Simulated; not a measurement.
A relaxation of cell and atoms of MoSSe (Janus 1T monolayer) with a PAW code, at the level LDA. It starts from the PBE minimum.

```yaml
crystal:
  lattice:
    - [3.2226030957, 0.0, 0.0]
    - [-1.6113015478, 2.7908561472, 0.0]
    - [0.0, 0.0, 30.2913619384]
  atoms:
    - { symbol: Mo, position: [0.0, 0.0, 0.2996406576] }
    - { symbol: S, position: [0.3333333333, 0.6666666667, 0.3507655053] }
    - { symbol: Se, position: [0.6666666667, 0.3333333333, 0.2409370543] }
  periodic: [true, true, false]
kpoints:
  mp_grid: { grid: [12, 12, 1] }
hamiltonian:
  xc: lda
scf:
  occupations: { method: fermi_dirac, width: 0.02 }
relax:
  f_tol: 0.005
  cell: {}
```

Some lines of the output have been replaced by numbered gaps.
```
Functional definition: SPW92
Crystal: 3 atoms, lattice volume = 272.435 Å³
Basis set: ecut = 420 eV, 5405 PW (Γ)
Bands: 22, of which v1, the nominal top of the filled ones, is band 18 counted from 1 (17 counted from 0)
Symmetry: 6 space group operations
Space group: P3m1 (ITA 156)
k-points: 19 of 144 (time reversal used)
preconditioner: auto → LDOS  [σ=0.020 eV  ℏωp=9.5 eV  β→1.0]
relax step 1: F+E_penalty+E_count = -11097.27111082 eV  max|allowed force component| = 6.683e-1 eV/Å  Δτ_max = 0.0000 Å  P = -4.619 N/m  Ω = 272.435 Å³
--- Relaxed structure (5 steps of the walk, 5 accepted, 1 SCFs on fresh bases) ---
[1]
```

Problem. Fill in the blanks. They hold the relaxed structure.

Solution.
```
[1]
  F+E_penalty+E_count = -11097.34406308 eV   max|allowed force component| = 1.074e-3 eV/Å
  cell:  # Å, volume = 257.8547 Å³
    - [3.135182, 0.000000, 0.000000]
    - [-1.567591, 2.715148, 0.000000]
    - [0.000000, 0.000000, 30.291362]
  atoms:
    - { symbol: Mo, position: [0.000000, 0.000000, 0.299682] }
    - { symbol: S, position: [0.333333, 0.666667, 0.350760] }
    - { symbol: Se, position: [0.666667, 0.333333, 0.240901] }
```
The trailing digits, and the zero of the energies, depend on the potentials and thresholds.

The walk took 5 steps and changed the area by -5.4 %. The last SCF, on a fresh basis, lies 24.3 meV an atom below the first. At the end: in-plane lattice: a = 3.135 Å, b = 3.135 Å, γ = 120.0°; thickness between the outer nuclei 3.33 Å. Mo is surrounded by 3 S at 2.38 Å and 3 Se at 2.54 Å; S is surrounded by 3 Mo at 2.38 Å; Se is surrounded by 3 Mo at 2.54 Å.

The calculation is spin-unpolarised, and the structure need not be a phase that has been made.

Spin-orbit coupling is left out.
